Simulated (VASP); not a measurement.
Cu6Ru:

```
Cu Ru
1.0
    -3.10753    3.10753    3.10753
     3.10753   -3.10753    3.10753
     3.10753    3.10753   -3.10753
Cu Ru
6 1
Cartesian
  1.8110 0.0000 0.0000
  4.4040 0.0000 0.0000
  0.0000 1.8110 0.0000
  0.0000 4.4040 0.0000
  0.0000 0.0000 1.8110
  0.0000 0.0000 4.4040
  0.0000 0.0000 0.0000
```

The cell was built by a generator and needn't be a form met in nature.

The cell isn't the ideal one: species swapped into the RhF6 type (Im-3m, No. 229).

- Program: VASP 6.6.1
- Task: relaxation of cell and atoms
- Functional: PBE
- Potentials or basis: VASP PAW PBE potentials, release 64 (Cu, Ru_pv)
- Cutoff: 600 eV
- k mesh: 4 × 4 × 4
- Occupations: gaussian, width 0.1 eV
- Spin: no spin polarisation

At the start: pressure 85.6 GPa; volume 17.15 Å³/atom.

Problem. How do energy, volume and symmetry change on relaxing?

Solution. Over 11 steps the energy falls by 2807.1 meV/atom and the volume is 23.26 Å³/atom (+35.6 %); space group Im-3m (No. 229, to 0.05 Å).

The path:
```
step  energy change (eV)  largest force (eV/Å)  pressure (GPa)  volume (Å³)
   1              0.0000               19.4017           85.61       120.03
   2             55.5768               81.3627           29.42       359.92
   3             -9.4430               14.3718           11.27       201.87
   4            -14.8101                8.7043            5.08       179.45
   5            -18.9796                2.3334            6.37       146.04
   6            -19.0340                1.4652            8.28       142.09
   7            -19.0348                1.6607            7.81       142.95
   8            -19.6439                0.2200            0.09       162.32
   9            -19.6460                0.1528            0.46       160.98
  10            -19.6459                0.1724            0.32       161.36
  11            -19.6497                0.0215           -0.14       162.79
```

Final structure:
```cif
data_structure
_symmetry_space_group_name_H-M 'P 1'
_symmetry_Int_Tables_number 1
_cell_length_a 5.9577
_cell_length_b 5.9577
_cell_length_c 5.9577
_cell_angle_alpha 109.471
_cell_angle_beta 109.471
_cell_angle_gamma 109.471
_cell_volume 162.79
loop_
_atom_site_label
_atom_site_type_symbol
_atom_site_fract_x
_atom_site_fract_y
_atom_site_fract_z
_atom_site_occupancy
Cu1 Cu 0.00000 0.33639 0.33639 1
Cu2 Cu 0.00000 0.66361 0.66361 1
Cu3 Cu 0.33639 0.00000 0.33639 1
Cu4 Cu 0.66361 0.00000 0.66361 1
Cu5 Cu 0.33639 0.33639 0.00000 1
Cu6 Cu 0.66361 0.66361 0.00000 1
Ru1 Ru 0.00000 0.00000 0.00000 1
```

Caveat: the volume moved by over 15 % at a fixed basis, so the end points are rough.

The PBE cell relaxation behind this (7 atoms in its input) took 7 min of wall time on one MPI rank of Intel Xeon 6975P-C (Granite Rapids). The command was `mpirun -np 1 vasp_std > vasp.out`. The host was shared with other jobs, which can slow a run.
